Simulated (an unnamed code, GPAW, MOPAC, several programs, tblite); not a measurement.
PtSeTe (Janus 1T monolayer) from semi-empirical methods to plane-wave DFT

PtSeTe as a Janus 1T monolayer, relaxed with r2SCAN in the unnamed code, was computed with several methods. In-plane lattice: a = 3.850 Å, b = 3.850 Å, γ = 120.0°; thickness between the outer nuclei 2.71 Å. Pt is surrounded by 3 Se at 2.58 Å and 3 Te at 2.63 Å; Se is surrounded by 3 Pt at 2.58 Å; Te is surrounded by 3 Pt at 2.63 Å. (Calculated; spin-unpolarised; the phase may be known or hypothetical.)

```
CELL_PARAMETERS angstrom
3.85020 0.00000 0.00000
-1.92510 3.33437 0.00000
0.00000 0.00000 30.29433
ATOMIC_POSITIONS crystal
Pt 0.00000 0.00000 0.29829
Se 0.33333 0.66667 0.34127
Te 0.66667 0.33333 0.25170
```
Periodic in the plane only; c spans the vacuum.

Gaps and times are for a single point on this cell. Times are rough, from shared hosts (Arm Neoverse V1), and each method has its own mesh and cell size. PM7 (MOPAC) and PM6 (MOPAC): levels, charges or heat of formation failed a check of plausibility, so no values are given. PM6 (MOPAC), PM7 (MOPAC), GFN1-xTB (tblite), GFN2-xTB (tblite) treat a cluster of cells at its zone centre, which samples few k points: where these miss a band edge, the gap comes out too large for that reason alone. Gaps from k meshes are read at a limited set of points (mesh, symmetry points, PBE's band edges), so each method's own least gap may be somewhat smaller. xTB and the PM methods were fitted mostly to molecules, and can miss a solid's gap by electronvolts. Minimal bases can be far off for gaps. GLLB-SC's gap includes the derivative discontinuity. d marks a direct gap, i an indirect one (no mark: not told apart), a dash a value that wasn't computed or didn't pass its checks.

```csv
method,kind,gap (eV),atoms computed,processor time
GFN1-xTB (tblite),tight binding,0.92,27,
GFN2-xTB (tblite),tight binding,0.56,27,
PM7 (MOPAC),semi-empirical,–,27,
light PBE (260 eV and a coarse mesh),light plane-wave,0.99 i,3,7.5 s
PBE/single zeta (GPAW),small basis,1.30 i,3,
PM6 (MOPAC),semi-empirical,–,27,
PBE,semilocal,1.00 i,3,33 s
r2SCAN,semilocal,1.16 i,3,81 s
GLLB-SC (GPAW),model potential,1.33,3,
```

Against r2SCAN (1.16 eV) and with closed or daggered gaps left aside, the nearest gap at the points sampled is that of PBE/single zeta (GPAW) (+0.14 eV) and the farthest that of GFN2-xTB (tblite) (-0.60 eV). r2SCAN is only a yardstick of convenience: semilocal gaps usually lie below measured ones, which GLLB-SC and hybrids aim to mend.

No spin-orbit coupling is included; it can move band edges with weight on the heavy atoms by tenths of an eV.
